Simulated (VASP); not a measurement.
# Settings for W: density of states

W, Im-3m (no. 229), 1 atom in the cell. AM05; PAW potentials W_sv (PBE set). VASP 6.6.1.

Wanted: density of states by 0.5 eV bins within 8 %; centre of the states within 12 eV below the valence top within 0.03 eV; states at the Fermi level within 8 %.

What the run is for: density of states.

Caution: the series after EDIFF ran at its loose choice, so their scatter is partly unfinished convergence.

Centre of the states within 12 eV below the valence top: counted from the Fermi level.

POSCAR:
```
W
1.0
   -1.5823450000      1.5823450000      1.5823450000
    1.5823450000     -1.5823450000      1.5823450000
    1.5823450000      1.5823450000     -1.5823450000
W
1
Direct
    0.0000000000      0.0000000000      0.0000000000
```

The series start from Plane-wave cutoff (eV): 260; k-point mesh: 16 × 16 × 16; Energy points (NEDOS): 2001; Occupations for the DOS: ISMEAR=-5; Electronic threshold (eV): 1e-6; Precision mode (PREC): Accurate. Each series keeps the choices made before it, and each single choice may use up half of a tolerance. Times cover all steps of a run.

## Plane-wave cutoff (eV)

| Plane-wave cutoff (eV) | Density of states by 0.5 eV bins, largest deviation against the largest value | Centre of the states within 12 eV below the valence top (eV) | States at the Fermi level (states/eV/atom) | Time (s) |
|---|---|---|---|---|
| 180 | 6.4 % | -3.477 | 0.3845 | 7.4 |
| 220 | 0.8 % | -3.480 | 0.3832 | 9.1 |
| 260 | 0.33 % | -3.476 | 0.3825 | 7.7 |
| 290 | 0.29 % | -3.475 | 0.3814 | 8.9 |
| 360 | 0.057 % | -3.475 | 0.3818 | 15 |
| 450 (reference) | 0 % | -3.474 | 0.382 | 16 |

Chosen: 220, the loosest value from which every tighter one stays within half of the tolerance.

## k-point mesh

| k-point mesh | Density of states by 0.5 eV bins, largest deviation against the largest value | Centre of the states within 12 eV below the valence top (eV) | States at the Fermi level (states/eV/atom) |
|---|---|---|---|
| 7 × 7 × 7 | 33 % | -3.566 | 0.4729 |
| 9 × 9 × 9 | 11 % | -3.530 | 0.4648 |
| 11 × 11 × 11 | 11 % | -3.480 | 0.376 |
| 13 × 13 × 13 | 7.2 % | -3.485 | 0.3632 |
| 16 × 16 × 16 | 5.7 % | -3.480 | 0.3832 |
| 19 × 19 × 19 | 3.6 % | -3.476 | 0.3782 |
| 24 × 24 × 24 | 1.3 % | -3.479 | 0.3995 |
| 29 × 29 × 29 (reference) | 0 % | -3.478 | 0.4019 |

Chosen: 24 × 24 × 24.

## Energy points (NEDOS)

| Energy points (NEDOS) | Density of states by 0.5 eV bins, largest deviation against the largest value | Centre of the states within 12 eV below the valence top (eV) | States at the Fermi level (states/eV/atom) | Time (s) |
|---|---|---|---|---|
| 301 | 3.9 % | -3.489 | 0.3972 | 20 |
| 501 | 0.9 % | -3.484 | 0.3956 | 19 |
| 1001 | 0.53 % | -3.480 | 0.399 | 19 |
| 2001 | 0.055 % | -3.479 | 0.3995 | 16 |
| 4001 (reference) | 0 % | -3.478 | 0.3987 | 19 |

Chosen: 301.

## Occupations for the DOS

| Occupations for the DOS | Density of states by 0.5 eV bins, largest deviation against the largest value | Centre of the states within 12 eV below the valence top (eV) | States at the Fermi level (states/eV/atom) | Time (s) |
|---|---|---|---|---|
| ISMEAR=-5 | 0 % | -3.489 | 0.3972 | 20 |
| ISMEAR=-4 | 0 % | -3.489 | 0.3972 | 20 |
| ISMEAR=0 SIGMA=0.05 | 4.3 % | -3.466 | 0.3763 | 11 |
| ISMEAR=0 SIGMA=0.1 | 5.2 % | -3.464 | 0.3705 | 9.4 |
| ISMEAR=-15 SIGMA=0.025 | 0.091 % | -3.488 | 0.3972 | 20 |
| ISMEAR=1 SIGMA=0.1 | 4.4 % | -3.465 | 0.3699 | 9.6 |

Chosen: ISMEAR=-5; no other choice that stays within half of the tolerance saves 30 % of the time.

## Electronic threshold (eV)

| Electronic threshold (eV) | Density of states by 0.5 eV bins, largest deviation against the largest value | Centre of the states within 12 eV below the valence top (eV) | States at the Fermi level (states/eV/atom) | Time (s) |
|---|---|---|---|---|
| 0.001 | 0.21 % | -3.489 | 0.3977 | 16 |
| 0.0001 | 0.21 % | -3.489 | 0.3977 | 17 |
| 1e-5 | 0.0048 % | -3.489 | 0.3972 | 16 |
| 1e-6 (reference) | 0 % | -3.489 | 0.3972 | 20 |

Chosen: 0.001.

## Precision mode (PREC)

| Precision mode (PREC) | Density of states by 0.5 eV bins, largest deviation against the largest value | Centre of the states within 12 eV below the valence top (eV) | States at the Fermi level (states/eV/atom) | Time (s) |
|---|---|---|---|---|
| Normal | 0.37 % | -3.489 | 0.3977 | 14 |
| Accurate (reference) | 0 % | -3.489 | 0.3977 | 16 |

Chosen: Normal.

## All choices together

| Input | Density of states by 0.5 eV bins, largest deviation against the largest value | Centre of the states within 12 eV below the valence top (eV) | States at the Fermi level (states/eV/atom) |
|---|---|---|---|
| the program's defaults in the DOS step but for cutoff and precision (naive) | 31 % | -3.575 | 0.5026 |
| chosen settings | 4.1 % | -3.489 | 0.3977 |
| reference settings throughout | 0 % | -3.473 | 0.402 |

The tolerance is met.

## The input

INCAR.step1:
```
  GGA = AM
  ISMEAR = 1
  SIGMA = 0.1
  LWAVE = False
  LCHARG = True
  NBANDS = 21
  PREC = Normal
  LASPH = True
  LREAL = False
  ALGO = Normal
  EDIFF = 0.001
  NELM = 120
  GGA_COMPAT = False
  ENCUT = 220
  LMAXMIX = 4
```

INCAR.step2, as INCAR.step1 but for:
```
- ISMEAR = 1
- SIGMA = 0.1
- LCHARG = True
+ ISMEAR = -5
+ LCHARG = False
+ NEDOS = 301
+ LORBIT = 11
+ EMIN = -2.6727
+ EMAX = 19.3273
+ ICHARG = 11
```

KPOINTS.step1:
```
k-points
0
Gamma
  13 13 13
```

KPOINTS.step2:
```
Automatic mesh
0
Gamma
  24 24 24
  0 0 0
```

Commands (each step's output is kept before the next begins):
```
cat potpaw_PBE.64/W_sv/POTCAR > POTCAR
cp INCAR.step1 INCAR
cp KPOINTS.step1 KPOINTS
mpirun -np 1 vasp_std > vasp.out
cp INCAR.step2 INCAR
cp KPOINTS.step2 KPOINTS
mpirun -np 1 vasp_std > vasp.out
```

Limits: Spin-orbit coupling is off, though it shifts bands of the heavy elements by a tenth of an eV or more.

The chosen input took VASP 6.6.1 14 s on 1 core (Intel Xeon 6975P-C (Granite Rapids)), a shared host.

## An input that fails: broad smearing (SIGMA = 0.5)

It runs to its end, but against the unchanged starting input it is off by 31 % in the density of states by 0.5 eV bins, 0.087 eV in the centre of the states within 12 eV below the valence top, 15 % in the states at the Fermi level.

Changes against the starting input:
```
(step 2)
- ISMEAR = -5
- NELM = 120
- NEDOS = 2001
+ ISMEAR = 0
+ NELM = 76
+ NEDOS = 301
+ SIGMA = 0.5
```
